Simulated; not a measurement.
Computed with DFT PBE, scalar-relativistic, plane waves, PAW. Settings: cutoff 420 eV, Γ-centred meshes spaced at most about 0.3 Å⁻¹ (2π included), Gaussian smearing. No spin polarisation in the final relaxations.

These are static total energies at zero pressure. All come from trial cells, and lower structures may exist.

**Question.** Order these relaxed structures of La₂S₃ by energy, lowest first, with the energy over the lowest of them.
A.

Space group Fmmm (No. 69). a = 7.441 Å, b = 8.614 Å, c = 16.902 Å, α = 90.00°, β = 90.00°, γ = 90.00°
```tsv
atom	site	symmetry	x	y	z
La	8i	mm2	0.0000	0.0000	0.1575
S	4a	mmm	0.0000	0.0000	0.0000
S	8c	2/m..	0.0000	0.2500	0.2500
```

B.

Space group P6_3/mmc (No. 194). a = 4.575 Å, b = 4.575 Å, c = 15.307 Å, α = 90.00°, β = 90.00°, γ = 120.00°
```csv
atom,site,symmetry,x,y,z
La,4f,3m.,0.3333,0.6667,0.1242
S,2b,-6m2,0.0000,0.0000,0.2500
S,4f,3m.,0.3333,0.6667,0.9320
```

C.

Space group P-3m1 (No. 164). a = 4.652 Å, b = 4.652 Å, c = 7.176 Å, α = 90.00°, β = 90.00°, γ = 120.00°
```tsv
atom	site	symmetry	x	y	z
La	2d	3m.	0.3333	0.6667	0.2404
S	2d	3m.	0.3333	0.6667	0.6472
S	1a	-3m.	0.0000	0.0000	0.0000
```

**Answer.** C (0 meV/atom), B (72 meV/atom), A (807 meV/atom). Forms: C La2O3 (A sesquioxide) type, P-3m1; B P6_3/mmc; A Fmmm. Counting S atoms around La (those within 1.25 times the shortest such distance or 1.15 times the sum of covalent radii; a plus sign parts nearer from farther groups): C has La 4+3; B has La 4+3; A has La 3.

With atoms moved at random, P-3m1 came back. Other cells relaxed within their symmetry can be saddle points. The part of the Crystallography Open Database at hand lists La2S3 in space group No. 62, which no cell shown has. Some structure types and database cells were kept out of the candidates from the start, so a known form may be missing.

Timing: 3 of the runs behind this (PBE cell relaxation; inputs of 5 to 10 atoms) took 22 to 51 s of wall time each, on one thread of Arm Neoverse V2. Launch command: `dft run input.yaml --threads 1 --pin off --max-ram 2560MiB --backend cpu --events-out ev --progress --plain --runs-dir out`. The hosts were shared, and the program was a development build.
